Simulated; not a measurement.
The elements of this relaxed trial crystal are hidden behind letters.

```
lattice vectors (Å)
   2.0811    1.2016   17.1371
  -2.0811    1.2016   17.1371
   0.0000   -2.4031   17.1371
fractional positions
X 0.2995 0.2995 0.2995
X 0.5000 0.5000 0.5000
X 0.7005 0.7005 0.7005
Z 0.8997 0.8997 0.8997
Z 0.1003 0.1003 0.1003
Q 0.5982 0.5982 0.5982
Q 0.2012 0.2012 0.2012
Q 0.7988 0.7988 0.7988
Q 0.4018 0.4018 0.4018
Q 0.0000 0.0000 0.0000
```

All numbers below come from DFT PBE, scalar-relativistic, plane waves, PAW. The final run on the 10-atom cell used 420 eV, a Γ-centred 12×12×12 mesh, 0.10 eV smearing and no spin polarisation.

| Quantity | Value |
| --- | --- |
| Space group | R-3m (No. 166) |
| Conventional cell | a = 4.162 Å, c = 51.411 Å |
| Volume per atom | 25.71 Å³ |
| Density | 5.44 g/cm³ |
| Energy over the elements | −0.53 eV/atom |
| Gap on the 12×12×12 mesh of the 10-atom cell | 0 eV (a metal) |

Energies are uncorrected and count from the elements' standard states at the same level.

Task: X is an s-block element of period 3, Z is a d-block element of period 4 and Q is a p-block element of period 5. Which elements are they?

Result: X = Mg, Z = Zn, Q = Te, so the formula is Mg3Zn2Te5. Density times volume gives a mean mass of 5.44 × 25.71/1.6605 = 84.2 u per atom, and this set has 84.2 u. Among the elements that the hints allow, noble gases aside, only these give it. Mg on a site of symmetry 3m is surrounded by 6 Te at 2.97–2.99 Å; Zn is surrounded by 6 Te at 2.91 Å; around Te on a site of symmetry 3m lie 3 Zn at 2.91 Å and 3 Mg at 2.99 Å; 3 more sites not described.

Spin–orbit coupling, which can matter for Te, is left out. Symmetry constrained the relaxation, so the result can be a saddle point.

Wall time of the runs with 10 atoms in the input, where recorded: PBE single point, 19 s; PBE cell relaxation (2 runs), 83 s to 7.2 min each. They ran on 4 threads of AMD EPYC 7R43 (Zen 3). Launch command: `dft run input.yaml --threads 4 --pin off --max-ram 8192MiB --backend cpu --events-out ev --progress --plain --runs-dir out`. The times give a sense of scale, and aren't a controlled comparison. The hosts were shared with other jobs. The program was a development build.
